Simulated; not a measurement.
## Structures of Cd3Si: which is lowest?

Plane-wave DFT with scalar-relativistic PAW potentials, cutoff 420 eV, Γ-centred meshes chosen by cell and gap, Gaussian smearing with energies taken to zero width. Every cell was relaxed (cell and atoms) in a run of its own, within the symmetry of its start. Functional: PBE.

Relaxed structures (starts from databases or built by putting these elements on another compound's sites):
A. Pm-3n, 8 atoms in the computed cell, a = 5.603 Å; sites (symmetry × multiplicity) Cd -4m.2 × 6, Si m-3. × 2; start: built
B. Fm-3m, 4 atoms in the computed cell, a = 7.027 Å; sites (symmetry × multiplicity) Cd -43m × 8 + m-3m × 4, Si m-3m × 4; start: built
C. P6/mmm, 4 atoms in the computed cell, a = 5.074 Å, c = 5.167 Å; sites (symmetry × multiplicity) Cd -6m2 × 2 + 6/mmm × 1, Si 6/mmm × 1; start: built
D. Pm-3m, 4 atoms in the computed cell, a = 4.401 Å; sites (symmetry × multiplicity) Cd 4/mm.m × 3, Si m-3m × 1; start: built

**Question.** Rank them by energy. Could pressure change the order?

**Answer.**
```csv
structure,group,E − E(lowest) (meV/atom),V (Å³/atom),gap on mesh (eV)
D,Pm-3m,0.0,21.30,0.00
A,Pm-3n,36,21.99,0.00
B,Fm-3m,61,21.68,0.00
C,P6/mmm,124,28.80,0.00
```

D is lowest, 36 meV/atom under A. The lowest is also the densest of these, so pressure wouldn't bring one of the others in at first order. Other structures may lie lower than all of these, and vibrations aren't counted.

Cost: 4 timed runs behind this (PBE cell relaxation; inputs of 4 to 8 atoms) took 17 to 53 s of wall time each, on one thread (processor not recorded). The program was a development build.
